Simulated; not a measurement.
## What DFT gives for YNi2Sn2

```
CELL_PARAMETERS angstrom
0.11487 4.27531 0.06698
4.26123 0.11487 -0.05005
2.24556 2.11813 -4.99109
ATOMIC_POSITIONS crystal
Y 0.00417 0.01089 0.99030
Ni 0.75163 0.23940 0.49722
Ni 0.23921 0.76036 0.50789
Sn 0.34946 0.36117 0.26217
Sn 0.61410 0.63535 0.75059
```

Method: PBE, no spin polarisation; PAW, plane waves to 420 eV, 5×5×4 (shifted by 0, 0.5, 0 steps) mesh, fermi-dirac occupations (width 0.1 eV), atoms fixed.

(1) Which atom feels the largest force, and which way?

(2) How is the charge shared?

(3) Describe some of the short contacts.

(4) What does the stress say?

(5) Metal or insulator?

(6) What is the formation energy?

Origin: a cell with some sites substituted, so it need not be a known compound. Caveats: no spin polarisation, so a magnetic state may lie lower; the k mesh is coarse if the cell is a metal; atoms or cell far from equilibrium.

Answers

(1) The largest is on Sn5: 2.03 eV/Å, components (-1.01, 0.56, 1.67). It makes 89° with the line to a nearest neighbour, Ni2 at 2.38 Å.

(2) Bader charges in e: Y +1.59, Ni -0.53, Sn -0.26. In the mean Y gives up most and Ni takes most.

(3) Ni–Sn at 2.35 Å: least valence density 0.51 e/Å³ and ELF 0.32 there. Sn–Sn at 2.56 Å: least valence density 0.46 e/Å³ and ELF 0.42 there. Y–Sn at 3.17 Å: least valence density 0.17 e/Å³ and ELF 0.21 there. Both are smooth PAW fields, read partly inside the augmentation spheres.

(4) The pressure is 12.2 GPa (compression positive), so with the atoms held at these fractions the cell would first expand; the forces are large, so a full relaxation may end otherwise. The principal stresses 6.0, 9.6, 20.9 GPa differ, so its shape would change too.

(5) It is a metal, with about 3.4 states/eV a cell as the mean within 0.25 eV of the Fermi level, mostly Ni d (48 %), Y d (24 %) and Sn p (19 %).

(6) -0.30 eV an atom against the elements' usual phases (free molecules for gases, crystals otherwise, with no correction for O₂ or N₂), so it is bound against them; other compounds may still compete. Relaxing would lower it.

The run behind this (5 atoms in its input) took 91 s on 2 threads (processor not recorded). Launch command: `dft run input.yaml --threads 2 --pin off --max-ram 2560MiB --backend cpu --events-out ev --progress --plain --runs-dir out`. The program was a development build.
